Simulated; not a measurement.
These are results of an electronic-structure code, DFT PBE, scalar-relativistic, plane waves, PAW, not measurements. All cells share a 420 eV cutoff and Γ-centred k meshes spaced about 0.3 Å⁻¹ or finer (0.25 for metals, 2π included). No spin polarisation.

All energies are static (0 K, no zero-point motion).

Compare these two cells of ScTaN2, each relaxed at this level.

A.

Space group R-3m:H (No. 166). a = 3.127 Å, b = 3.127 Å, c = 15.516 Å, α = 90.00°, β = 90.00°, γ = 120.00°
```csv
atom,site,symmetry,x,y,z
Sc,3b,-3m,0.6667,0.3333,0.8333
Ta,3a,-3m,0.0000,0.0000,0.0000
N,6c,3m,0.3333,0.6667,0.9185
```

B.

Space group P4/mmm (No. 123). a = 3.143 Å, b = 3.143 Å, c = 4.407 Å, α = 90.00°, β = 90.00°, γ = 90.00°
```json
{"atom": "Sc", "site": "1a", "symmetry": "4/mmm", "x": "0.0000", "y": "0.0000", "z": "0.0000"}
{"atom": "Ta", "site": "1d", "symmetry": "4/mmm", "x": "0.5000", "y": "0.5000", "z": "0.5000"}
{"atom": "N", "site": "1b", "symmetry": "4/mmm", "x": "0.0000", "y": "0.0000", "z": "0.5000"}
{"atom": "N", "site": "1c", "symmetry": "4/mmm", "x": "0.5000", "y": "0.5000", "z": "0.0000"}
```

Task: Which placement of the atoms is lower in energy, and by how much?

Result: A is lower, by 43 meV/atom. The two share one framework of sites and differ in which element sits where. A has Sc and Ta ordered on rock salt sites, space group R-3m (No. 166), 10.9 Å³/atom and no gap on its mesh; B has Sc and Ta ordered on rock salt sites, space group P4/mmm (No. 123), 10.9 Å³/atom and no gap. Counting N atoms around Sc and Ta (those within 1.25 times the shortest such distance or 1.15 times the sum of covalent radii), A and B both have Sc 6, Ta 6. In A, around Sc lie 6 N at 2.24 Å, 6 Sc at 3.13 Å and 6 Ta at 3.15 Å; around Ta lie 6 N at 2.20 Å, 6 Ta at 3.13 Å and 6 Sc at 3.15 Å; N is surrounded by 3 Ta at 2.20 Å and 3 Sc at 2.24 Å. In B, Sc is surrounded by 6 N at 2.20–2.22 Å, 8 Ta at 3.13 Å and 4 Sc at 3.14 Å; Ta has 6 N at 2.20–2.22 Å, 8 Sc at 3.13 Å and 4 Ta at 3.14 Å; N on its first site has 2 Sc at 2.20 Å and 4 Ta at 2.22 Å; 1 more site not described. Both come from trial cells of a structure search.

These runs have no spin–orbit coupling, which can matter for Ta. Trial moments fell under 0.15 μB along the way in R-3m and P4/mmm; another start might hold them. A has imaginary phonons (to 69i cm⁻¹ on its k mesh, which matters in a metal), so it may be a saddle point. A kick in its own cell came back all the same. Other cells relaxed within their symmetry can be saddle points.

Wall time of the runs, where recorded: PBE single point (2 runs, 4 atoms), 5.2 to 5.7 s each on one thread; PBE cell relaxation (2 runs, 4 atoms), 31 s each on one thread; PBE phonon run, 28 min on 3 threads. They ran on Arm Neoverse V2. Launch command of the longest: `dft run input.yaml --threads 3 --pin off --max-ram 7680MiB --backend cpu --events-out ev --progress --plain --runs-dir out`. The times give a sense of scale, and aren't a controlled comparison. The hosts were shared with other jobs. The program was a development build.
